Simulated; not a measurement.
Input and command of a calculation (plane waves; scalar-relativistic PAW potentials unless the input names others):

```yaml
crystal:
  lattice:
    - [3.2154337591, 0.0, 0.0]
    - [-1.6077168795, 2.7846473195, 0.0]
    - [0.0, 0.0, 32.0]
  atoms:
    - { symbol: SNx, position: [0.0, 0.0, 0.5] }
    - { symbol: O, position: [0.3333333333, 0.6666666667, 0.5317443538] }
    - { symbol: O, position: [0.6666666667, 0.3333333333, 0.4682556462] }
  periodic: [true, true, false]
basis:
  ecutwfc: 420
kpoints:
  mp_grid: { grid: [12, 12, 1] }
hamiltonian:
  xc: pbe
  dispersion: d3bj
scf:
  occupations: { method: gaussian, width: 0.02 }
  max_iter: 100
output:
  forces: true
  eigenvalues: true
  stress: true
efield:
  axis: 3
  amplitude: 0.35
```

```bash
dft run input.yaml --threads 1 --pin off --max-ram 2560MiB --backend cpu --events-out ev --progress --plain --runs-dir out
```

Question: Will this input run?

Answer: The program refuses it, because of an unknown element (crystal.atoms[0].symbol: "Sn" → "SNx"). With the sound run's settings it is accepted.

Abridged log:
```
Error: YAML parse error: error: line 7 column 17: `SNx` is not an element symbol (H … Og, case-exact)
 --> <input>:7:17
  |
5 |     - [0.0, 0.0, 32.0]
6 |   atoms:
7 |     - { symbol: SNx, position: [0.0, 0.0, 0.5] }
  |                 ^ `SNx` is not an element symbol (H … Og, case-exact)
8 |     - { symbol: O, position: [0.3333333333, 0.6666666667, 0.5317443538] }
9 |     - { symbol: O, position: [0.6666666667, 0.3333333333, 0.4682556462] }
  |
```